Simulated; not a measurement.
ScAgSbCl (R-3m) at 2 levels of theory

One geometry, relaxed with PBE; plane waves with PAW potentials, scalar-relativistic. No spin polarisation. Gaps are the least over mesh and band path; pressure is positive in compression.

```xyz
8
Lattice="2.1191 1.2234 13.5747 -2.1191 1.2234 13.5747 0.0000 -2.4469 13.5747" Properties=species:S:1:pos:R:3 pbc="T T T"
Sc    0.0000    0.0000   16.6732
Sc    0.0000    0.0000   24.0509
Ag    0.0000    0.0000    7.5628
Ag    0.0000    0.0000   33.1613
Sb    0.0000    0.0000   36.0843
Sb    0.0000    0.0000    4.6398
Cl    0.0000    0.0000   11.8400
Cl    0.0000    0.0000   28.8841
```

```tsv
level	cutoff (eV)	k mesh	gap (eV)	pressure (GPa)
PBE	420	6×6×6	0.67	0.0
```

What comes out on the same cell with PBEsol?

| level | cutoff (eV) | k mesh | gap (eV) | pressure (GPa) |
| --- | --- | --- | --- | --- |
| PBEsol | 420 | 6×6×6 | 0.62 | -2.9 |

Spin-orbit coupling matters for the bands of heavy elements and is left out. The cell holds layers, chains or molecules and no dispersion correction was added, so their binding is poorly described.

It was reached by relaxing an invented guess, and it needn't be the stable form of this composition.

Wall times with 8 atoms in the input, where recorded: PBE cell relaxation (2 runs), 50 to 69 s each; PBEsol single point, 3 min; PBE single point, 3 min. They ran on one thread of Intel Xeon at 2.7 GHz. This isn't a like-for-like benchmark. The hosts were shared, and the program was a development build.
